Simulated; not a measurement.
Input file of a DFT run on CeSb with the program:

```yaml
crystal:
  lattice:
    - [4.4098402436, 0.0, 0.0]
    - [-2.2049201218, 3.8190336776, 0.0]
    - [0.0, 0.0, 4.0887473383]
  atoms:
    - { symbol: Ce, position: [0.0, 0.0, 0.0] }
    - { symbol: Sb, position: [0.6666666667, 0.3333333333, 0.5] }
basis:
  ecutwfc: 500
  ecutrho_ratio: 4
kpoints:
  mp_grid: { grid: [10, 10, 8] }
hamiltonian:
  xc: r2scan
scf:
  occupations: { method: gaussian, width: 0.05 }
output:
  forces: true
  stress: true
  eigenvalues: true
```

Launched as:
```sh
dft run input.yaml --threads 2 --pin off --max-ram 2662MiB --backend cpu --events-out ev --progress --plain --runs-dir out
```

This is a trial structure: such lanthanide and actinide compounds mostly take the rock-salt structure.

The output:

```
band count auto-derived: 24 (N_el = 27.0; filled up to band 14; 18 by the electrons, moments and atoms)
Pseudopotentials: kind: paw
Pseudopotential: Ce, paw, valence charge 12, recommended cutoff 500 eV (meta_gga), Ce.paw
Pseudopotential: Sb, paw, valence charge 15, recommended cutoff 500 eV (meta_gga), Sb.paw
Crystal: 2 atoms, lattice volume = 68.860 Å³
Basis set: ecut = 500 eV, 1707 PW (Γ), exchange–correlation on 144×144×120 points (64 copies of the dense FFT grid, shifted against one another)
Bands: 24, of which v1, the nominal top of the filled ones, is band 14 counted from 1 (13 counted from 0)
Symmetry: 12 space group operations
Space group: P-6m2 (ITA 187), of the structure as read, at distance tolerance 4.1e-5 Å
k-points: 70 of 800 (time reversal used)
Initial density: superposition of atomic densities (chi_scale 0.1, normalization cell, long waves kept (reshape's long-wave potential 0.00 eV rms))
Initial wavefunctions: pseudopotential atomic-orbital guess
Functional: x = r2scan, c = r2scan; τ floored in thin density (d = 2e-4 eV/Å³)
```

SCF trace (energy estimate counted from the last row):
```tsv
iteration	ΔE (eV)	density residual (eV)
1	-2.677	4.16e0
2	-0.302	9.82e-1
3	-0.276	5.31e-2
4	-0.181	2.52e-2
5	0.007	3.99e-3
6	0.026	5.96e-3
7	-5.3e-04	8.00e-4
8	-3.3e-04	1.90e-4
9	-8.6e-05	6.54e-5
10	-6.0e-06	5.30e-6
11	0.000	2.33e-7
12	0.000	2.60e-8
13	0.000	3.35e-9
14	0.000	1.06e-9
15	0.000	1.05e-9
```

```
SCF 1 converged in 15 iterations: F = -13090.637590 eV  dr2 = 1.05e-9
SCF converged after 15 iterations
Free energy (F): -13090.637590 eV
E sigma→0 (E₀):  -13090.625564 eV
Entropy (-TS):   -0.024051 eV (-12.025 meV/atom)
Fermi energy:    10.266637 eV
--- Forces (eV/Å), atoms counted from 1 ---
  atom   1  Ce     0.00000000     0.00000000     0.00000000
  atom   2  Sb     0.00000000     0.00000000     0.00000000
--- Stress (GPa, compression-positive) ---
       -2.175004       0.000000       0.000000
        0.000000      -2.175004       0.000000
        0.000000       0.000000      -3.026012
  P = ⅓ Tr σ = -2.4587 GPa (-24.587 kbar)
--- Band table (eV; the first three rows and the last of 70) ---
  k-point 0: bands = ["-26.0944", "-18.6107", "-18.6107", "-18.5984", "-18.5863", "-18.5863", "-8.4038", "-8.4038", "-8.2863", "0.3223", "8.8734", "8.8734", "9.7679", "9.7886", "10.4388", "10.4468", "10.4468", "10.5315", "10.6071", "10.6071", "11.4366", "13.2599", "13.2599", "13.6554"]
  k-point 1: bands = ["-26.0915", "-18.6113", "-18.6113", "-18.5967", "-18.5861", "-18.5861", "-8.3984", "-8.3984", "-8.3451", "0.4815", "8.8910", "8.9255", "8.9255", "10.1301", "10.4392", "10.4667", "10.4667", "10.5429", "10.6318", "10.6318", "11.6216", "12.6575", "12.6575", "14.0231"]
  k-point 2: bands = ["-26.0844", "-18.6128", "-18.6128", "-18.5929", "-18.5857", "-18.5857", "-8.4822", "-8.3854", "-8.3854", "0.9010", "7.6309", "9.0420", "9.0420", "10.2473", "10.4401", "10.5227", "10.5227", "10.5695", "10.7215", "10.7215", "11.8706", "11.8706", "12.3811", "14.6408"]
  k-point 69: bands = ["-26.0605", "-18.6173", "-18.6101", "-18.5851", "-18.5843", "-18.5821", "-8.5497", "-8.5490", "-8.4822", "1.4681", "6.9761", "7.3668", "9.2143", "10.2510", "10.3242", "10.4309", "10.5339", "10.6051", "10.6847", "10.7938", "11.4487", "13.9316", "14.0657", "14.9966"]
```

In short (r²SCAN): pressure -2.5 GPa, gap on the mesh zero (metallic).

Run time: 36 s on 2 threads of Arm Neoverse V2, on a shared host, peak memory 0.55 GiB.

Spin–orbit coupling, which matters for such heavy elements, is left out. Spin polarisation wasn't allowed in this run, so with an open shell this may not be the ground state.
